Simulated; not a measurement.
Method: DFT PBE, scalar-relativistic, plane waves, PAW. All cells share a 420 eV cutoff and Γ-centred k meshes spaced at most about 0.3 Å⁻¹ (about 0.25 or finer for metals, 2π included). No spin polarisation in the final relaxations.

All energies are static (0 K, no zero-point motion). All come from trial cells, and lower structures may exist.

Task: Which of these relaxed structures of Cu2SnO is the lowest in energy?
A. Space group P-6m2 (No. 187), hexagonal, a = 3.169 Å, c = 6.604 Å. Cu is surrounded by 3 O at 2.21 Å, 1 Cu at 2.48 Å and 3 Sn at 2.76 Å; Sn is surrounded by 6 Cu at 2.76 Å, 6 Sn at 3.17 Å and 2 O at 3.30 Å; around O lie 6 Cu at 2.21 Å, 6 O at 3.17 Å and 2 Sn at 3.30 Å.
B. Space group P4/mmm (No. 123), tetragonal, a = 3.875 Å, c = 4.385 Å. Around Cu lie 2 O at 1.94 Å, 4 Cu at 2.74 Å and 4 Sn at 2.93 Å; Sn has 8 Cu at 2.93 Å; around O lie 4 Cu at 1.94 Å.
C. Space group P4/mmm (No. 123), tetragonal, a = 4.940 Å, c = 2.743 Å. Cu is surrounded by 2 Sn at 2.47 Å, 2 Cu at 2.74 Å and 4 O at 2.83 Å; around Sn lie 4 Cu at 2.47 Å and 2 Sn at 2.74 Å; O is surrounded by 2 O at 2.74 Å and 8 Cu at 2.83 Å (long contacts).
D. Space group P4/mmm (No. 123), tetragonal, a = 4.848 Å, c = 2.957 Å. Around Cu lie 2 O at 2.42 Å and 2 Sn at 2.42 Å; Sn is surrounded by 4 Cu at 2.42 Å and 2 Sn at 2.96 Å; O is surrounded by 4 Cu at 2.42 Å.

Result: B. It has space group P4/mmm (No. 123); the next, A, with space group P-6m2 (No. 187), lies 74 meV/atom higher. Counting Cu or Sn atoms around O (for each partner element, those within 1.25 times its shortest distance or 1.15 times the sum of covalent radii, where it is the nearest in units of that sum or under 1.3), the lowest has O 4 and the next has O 6.

No Hubbard U is applied to the 3d shell of Cu. Cells relaxed within their symmetry can be saddle points. Some types were kept out of the candidates beforehand, so the set may lack a known form.

Time and hardware: 4 of the runs behind this (PBE cell relaxation; inputs of 4 atoms) took 65 s to 1.7 min of wall time each, on one thread of Intel Xeon 6975P-C (Granite Rapids). Launch command: `dft run input.yaml --threads 1 --pin off --max-ram 2560MiB --backend cpu --events-out ev --progress --plain --runs-dir out`. The hosts were shared, so the times are rough. The program was a development build.
